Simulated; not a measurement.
The calculation used DFT PBE, scalar-relativistic, plane waves, PAW. All cells share a 420 eV cutoff and Γ-centred k meshes spaced at most about 0.3 Å⁻¹ (about 0.25 or finer for metals, 2π included). No spin polarisation.

Each guess is relaxed in cell and atoms at zero pressure, on a coarse mesh first where it starts far from rest and then on a converged one. The steps can't lower the symmetry of the start, but it can rise. Energies are static (0 K, no zero-point motion).

Two unrelaxed guesses for ScGa3P2:

A.

Space group P6/mmm (No. 191). a = 6.015 Å, b = 6.015 Å, c = 3.482 Å, α = 90.00°, β = 90.00°, γ = 120.00°
```
atom  site  symmetry       x       y       z
  Sc    1a     6/mmm  0.0000  0.0000  0.0000
  Ga    3g       mmm  0.5000  0.0000  0.5000
   P    2c      -6m2  0.6667  0.3333  0.0000
```

B.

Space group P6/mmm (No. 191). a = 3.781 Å, b = 3.781 Å, c = 6.654 Å, α = 90.00°, β = 90.00°, γ = 120.00°
```json
{"atom": "Sc", "site": "1a", "symmetry": "6/mmm", "x": "0.0000", "y": "0.0000", "z": "0.0000"}
{"atom": "Ga", "site": "3g", "symmetry": "mmm", "x": "0.5000", "y": "0.0000", "z": "0.5000"}
{"atom": "P", "site": "2e", "symmetry": "6mm", "x": "0.0000", "y": "0.0000", "z": "0.1511"}
```

**Question.** Where do they end, and which end is lower?

**Answer.** A ends lower, by 0.39 eV/atom. A: P6/mmm at 18.2 Å³/atom → P6/mmm at 18.0 Å³/atom; B: P6/mmm at 13.7 Å³/atom → P6/mmm at 31.2 Å³/atom. Counting P atoms around Ga and Sc (those within 1.25 times the shortest such distance or 1.15 times the sum of covalent radii; the shortest distance is added where it is long for a bond), the end of A has Sc 6, Ga 4 from 2.7 Å and the end of B has Sc 2, Ga 4 from 3.0 Å. The end of B holds P–P pairs (shortest 2.09 Å); in the end of A the shortest P–P distance is 3.03 Å. End of A. Conventional cell: a = 5.249 Å, c = 4.536 Å. Sc is surrounded by 6 P at 3.03 Å and 12 Ga at 3.47 Å; Ga has 4 Ga at 2.62 Å, 4 P at 2.73 Å and 4 Sc at 3.47 Å; around P lie 6 Ga at 2.73 Å, 3 P at 3.03 Å and 3 Sc at 3.03 Å. End of B. Conventional cell: a = 5.633 Å, c = 6.819 Å. Around Sc lie 2 P at 2.36 Å; around Ga lie 4 Ga at 2.82 Å and 4 P at 3.01 Å; P has 1 P at 2.09 Å, 1 Sc at 2.36 Å and 6 Ga at 3.01 Å.

Ends held by symmetry can be saddle points. Neither end is the lowest form computed: that has space group Pmmm (No. 47) and lies 274 meV/atom below the better end. Some candidate types were left out of the draw beforehand, so a known form may be missing.
